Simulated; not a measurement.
6 guesses for Sn3As and where they end

All numbers below come from an electronic-structure code, DFT PBE, scalar-relativistic, plane waves, PAW. All cells share a 420 eV cutoff and Γ-centred k meshes spaced about 0.3 Å⁻¹ or finer (0.25 for metals, 2π included). No spin polarisation in the final relaxations.

Each guess was relaxed in cell and atoms at zero pressure, within the symmetry of its start. Temperature and zero-point effects are left out. Coordination counts Sn atoms around As (those within 1.25 times the shortest such distance or 1.15 times the sum of covalent radii; the shortest distance is added where it is long for a bond).

```tsv
guess	made from	start group	V start (Å³/atom)	end group	V end (Å³/atom)	coordination at the end	gap on mesh (eV)	E over the lowest end (meV/atom)
1	random cell	P-3m1	25.8	?	?	?	?	?
2	Ho3In type	P6_3/mmc	30.3	P6_3/mmc (Ni3Sn (D0_19))	25.6	As 12 from 3.3 Å	0	112
3	random cell	Im-3m	27.8	Im-3m	27.1	As 6	0	27
4	CoF3 type	R-3c	28.9	R-3c	27.5	As 6	0	46
5	a cell proposed by chemical analogy	Pm-3m	25.8	Pm-3m (Cu3Au (L1_2))	25.9	As 12 from 3.3 Å	0	115
6	a cell proposed by chemical analogy	R-3m	25.7	R-3m	27.1	As 6	0	0
```

Guess 1 as it starts:

```
Sn As
1.0
     4.73446    0.00000    0.00000
    -2.36723    4.10016    0.00000
     0.00000    0.00000    5.31582
Sn As
3 1
Direct
  0.33333 0.66667 0.14213
  0.66667 0.33333 0.85787
  0.00000 0.00000 0.00000
  0.00000 0.00000 0.50000
```

Question: Predict the end of this guess and its energy over the lowest end.

Answer: It ends in space group P-3m1 (No. 164), with a = 3.993 Å, c = 7.915 Å, 27.3 Å³/atom and no gap; its coordination is As 6. It lies 34 meV/atom over the lowest end, within the noise of guess 3 and below guess 4. Counting Sn atoms around As, this end and the lowest (guess 6) both have As 6.

```xyz
4
Lattice="3.9926 0.0000 0.0000 -1.9963 3.4577 0.0000 0.0000 0.0000 7.9152" Properties=species:S:1:pos:R:3 pbc="T T T"
Sn    0.0000    2.3051    2.2130
Sn    1.9963    1.1526    5.7022
Sn    0.0000    0.0000    0.0000
As    0.0000    0.0000    3.9576
```

Formation energies are uncorrected and refer to the elements' standard structures at the same level. The references include grey tin.

Question: Is the lowest end bound against the elements?

Answer: Too close to call: its formation energy is +0.03 eV/atom. The formation energy is too near zero to say whether this cell lies below the elements.

For metals, differences of a few meV/atom aren't resolved. In R-3m, Im-3m, P-3m1, Pm-3m an odd number of electrons in the primitive cell allows no gap without spin; a larger cell or a magnetic state could open one. A magnetic state wasn't ruled out in cells without spin, among them R-3m, Im-3m, P-3m1, Pm-3m. The reference form of As is held partly by dispersion forces, which this level lacks. With atoms moved at random, R-3m came back. Without a clear test, and held by symmetry: Im-3m, P-3m1, R-3c, P6_3/mmc and Pm-3m. A lower structure may well exist outside this small set. Some types were kept out of the candidates beforehand, so the set may lack a known form.

Timing: 12 of the runs behind this (PBE cell relaxation; inputs of 4 to 8 atoms) took 12 s to 13 min of wall time each (median 97 s), on one thread of Intel Xeon at 2.5 GHz (Skylake/Cascade Lake). Launch command: `dft run input.yaml --threads 1 --pin off --max-ram 2560MiB --backend cpu --events-out ev --progress --plain --runs-dir out`. The hosts were shared, so the times are rough. The program was a development build.
